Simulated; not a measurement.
The calculation used DFT PBE, scalar-relativistic, plane waves, PAW, and for the lanthanide a 4f-in-core norm-conserving potential. All cells share a 630 eV cutoff and Γ-centred k meshes spaced at most about 0.3 Å⁻¹ (about 0.25 or finer for metals, 2π included). Spin is collinear in cells that carry moments; the others ran without spin or lost their moments.

Temperature and zero-point effects are left out.

Two forms of Dy₃TaF₂ were relaxed alike.

1. (no moments)

```yaml
crystal:
  lattice:
    - [6.77567, 0.00000, 0.00000]
    - [-3.38784, 5.86790, 0.00000]
    - [0.00000, 0.00000, 2.91581]
  atoms:
    - { symbol: Dy, position: [0.50000, 0.00000, 0.50000] }
    - { symbol: Dy, position: [0.50000, 0.50000, 0.50000] }
    - { symbol: Dy, position: [0.00000, 0.50000, 0.50000] }
    - { symbol: Ta, position: [0.00000, 0.00000, 0.00000] }
    - { symbol: F, position: [0.33333, 0.66667, 0.00000] }
    - { symbol: F, position: [0.66667, 0.33333, 0.00000] }
```

2. (parallel moments up to 1.5 μB, with smaller opposite ones on Dy)

```yaml
crystal:
  lattice:
    - [5.26017, 0.00000, 0.00000]
    - [-2.63008, 4.55544, 0.00000]
    - [0.00000, 0.00000, 5.98269]
  atoms:
    - { symbol: Dy, position: [0.00000, 0.00000, 0.00000] }
    - { symbol: Dy, position: [0.66667, 0.33333, 0.50000] }
    - { symbol: Dy, position: [0.00000, 0.00000, 0.50000] }
    - { symbol: Ta, position: [0.66667, 0.33333, 0.00000] }
    - { symbol: F, position: [0.33333, 0.66667, 0.27660] }
    - { symbol: F, position: [0.33333, 0.66667, 0.72340] }
```

Task: Which is lower in energy, and by how much?

Result: Cell 1 is lower, by 1.26 eV/atom. Cell 1 has space group P6/mmm (No. 191), 19.3 Å³/atom and no gap on its mesh; cell 2 has space group P-6m2 (No. 187), 23.9 Å³/atom and no gap. Counting F atoms around Dy and Ta (those within 1.25 times the shortest such distance or 1.15 times the sum of covalent radii, 1.27 where that leaves under three; a plus sign parts nearer from farther groups; the shortest distance is added where it exceeds 1.18 times the sum of covalent radii; a slash parts the counts of unlike sites), cell 1 has Dy 4, Ta 6+12 from 3.9 Å and cell 2 has Dy 6 from 3.3 Å/6 from 3.5 Å, Ta 6 from 3.5 Å. Their magnetic states differ too. The denser one is the lower, and pressure would at first widen the difference. Both come from invented guesses.

These runs have no spin–orbit coupling, which can matter for Ta. A magnetic state wasn't ruled out in cells without spin, among them P6/mmm. The magnetic state reached may not be the lowest. Cells relaxed within their symmetry can be saddle points. Some candidate types were left out of the draw beforehand, so a known form may be missing.

The lanthanide is trivalent by construction, without f bands, f moments or other valences.
